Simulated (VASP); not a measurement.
Runs of VASP 6.6.1 on ZnF2. The cell holds a sheet with vacuum, 3 atoms: a = 4.047 Å, b = 4.047 Å, c = 23.800 Å, α = 90.00°, β = 90.00°, γ = 98.39°. The cell was built by a generator and needn't be a form met in nature.

```tsv
cell	k mesh	smearing	gap on the mesh (eV)	largest force (eV/Å)
Cmmm, 128.56 Å³/atom	6 × 6 × 1	gaussian 0.02 eV	3.87	(a)
Cmmm, 85.63 Å³/atom	4 × 4 × 1	gaussian 0.1 eV	3.26	30.20
Cmmm, 129.17 Å³/atom	6 × 6 × 1	gaussian 0.02 eV	3.89	0.26
Cmmm, 129.17 Å³/atom	4 × 4 × 1	gaussian 0.1 eV	3.89	0.26
```

Alike in all rows: task single point; level PBE; potentials or basis VASP PAW PBE potentials, release 64 (Zn, F); no spin polarisation; cutoff (eV) 520.

Question: Estimate the missing entries.

Answer: (a) 0.25.

Caveats: the standard files for N, O and F lose accuracy on very short bonds (some runs).

A k mesh can miss the band edges.

Timing: 4 timed runs behind this (PBE single point; inputs of 3 atoms) took 35 to 92 s of wall time each, on one MPI rank of AMD EPYC 9R14 (Zen 4). Launch command: `mpirun -np 1 vasp_std > vasp.out`. The hosts were shared, so the times are rough.
